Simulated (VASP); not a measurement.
**Li2O: relaxation of the atoms with PBEsol**

The system is Li2O, a slab with vacuum.

```
Li O
1.0
     3.23728    0.00000    0.00000
    -1.61864    2.80356    0.00000
     0.00000    0.00000   25.89446
Li O
10 5
Direct
  0.00000 0.00000 0.27033
  0.33333 0.66667 0.32137
  0.66667 0.33333 0.37240
  0.00000 0.00000 0.42344
  0.33333 0.66667 0.47448
  0.66667 0.33333 0.52552
  0.00000 0.00000 0.57656
  0.33333 0.66667 0.62760
  0.66667 0.33333 0.67863
  0.00000 0.00000 0.72967
  0.66667 0.33333 0.29585
  0.33333 0.66667 0.39792
  0.00000 0.00000 0.50000
  0.66667 0.33333 0.60207
  0.33333 0.66667 0.70415
```

The cell was built by a generator and needn't be a form met in nature.

```yaml
Program: VASP 6.6.1
Task: relaxation of the atoms
Functional: PBEsol
Potentials_or_basis: VASP PAW PBE potentials, release 64 (Li_sv, O)
Cutoff: 520 eV
k_mesh: 9 × 9 × 1
Occupations: gaussian, width 0.03 eV
Spin: no spin polarisation
Dipole_correction: yes
Further_INCAR_settings: ALGO = Normal; EDIFF = 1e-06; IBRION = 2; EDIFFG = -0.01; NSW = 90
```

* Energy gained by relaxing: 0.5 meV/atom
* Ionic steps: 19
* Largest force after relaxing: 0.010 eV/Å
* Band gap on the k mesh: 3.02 eV, direct

Forces in eV/Å, atoms in the order of the input:
```
Li   0.000  0.000  0.001
Li   0.000  0.000 -0.010
Li   0.000  0.000  0.000
Li   0.000  0.000 -0.004
Li   0.000  0.000 -0.004
Li   0.000  0.000  0.004
Li   0.000  0.000  0.004
Li   0.000  0.000  0.000
Li   0.000  0.000  0.010
Li   0.000  0.000 -0.001
O    0.000  0.000 -0.002
O    0.000  0.000  0.006
O    0.000  0.000  0.000
O    0.000  0.000 -0.006
O    0.000  0.000  0.002
```

Step by step:
| step | energy change (eV) | largest force (eV/Å) | pressure (GPa) |
| --- | --- | --- | --- |
| 1 | 0.0000 | 0.2316 | -0.75 |
| 2 | -0.0052 | 0.0812 | -0.75 |
| 3 | -0.0061 | 0.0629 | -0.75 |
| 4 | -0.0066 | 0.0351 | -0.74 |
| 5 | -0.0068 | 0.0326 | -0.74 |
| 6 | -0.0068 | 0.0350 | -0.73 |
| 7 | -0.0069 | 0.0111 | -0.73 |
| 8 | -0.0069 | 0.0174 | -0.73 |
| 9 | -0.0070 | 0.0119 | -0.74 |
| 10 | -0.0071 | 0.0152 | -0.75 |
| 11 | -0.0070 | 0.0266 | -0.77 |
| 12 | -0.0071 | 0.0181 | -0.75 |
| 13 | -0.0072 | 0.0129 | -0.77 |
| 14 | -0.0072 | 0.0220 | -0.77 |
| 15 | -0.0073 | 0.0217 | -0.78 |
| 16 | -0.0074 | 0.0170 | -0.81 |
| 17 | -0.0074 | 0.0154 | -0.82 |
| 18 | -0.0074 | 0.0122 | -0.82 |
| 19 | -0.0075 | 0.0098 | -0.82 |

Final structure:
```
CELL_PARAMETERS angstrom
3.23728 0.00000 0.00000
-1.61864 2.80356 0.00000
0.00000 0.00000 25.89446
ATOMIC_POSITIONS crystal
Li 0.00000 0.00000 0.27044
Li 0.33333 0.66667 0.32065
Li 0.66667 0.33333 0.37186
Li 0.00000 0.00000 0.42314
Li 0.33333 0.66667 0.47439
Li 0.66667 0.33333 0.52561
Li 0.00000 0.00000 0.57686
Li 0.33333 0.66667 0.62814
Li 0.66667 0.33333 0.67935
Li 0.00000 0.00000 0.72956
O 0.66667 0.33333 0.29463
O 0.33333 0.66667 0.39750
O 0.00000 0.00000 0.50000
O 0.66667 0.33333 0.60250
O 0.33333 0.66667 0.70537
```

Levels at points of the mesh, in eV from the valence-band top:
```csv
k point,band 28,band 29,band 30,band 31,band 32,band 33
"(0.00, 0.00, 0.00)",-0.04,0.00,0.00,3.02,3.09,4.19
```

It took 6.1 min on 4 MPI ranks on Intel(R) Xeon(R) Platinum 8259CL CPU @ 2.50GHz (Skylake/Cascade Lake) (shared host), peak memory 0.37 GiB a rank.

Caveat: the cutoff is under 1.25 times the usual one of these potentials, so pressure, stress and relaxed cells hold a basis-set (Pulay) error; the PAW data sets were made with another functional, which shifts forces and pressure a little. A hybrid or GW would open this gap; PBEsol tends to underestimate it.
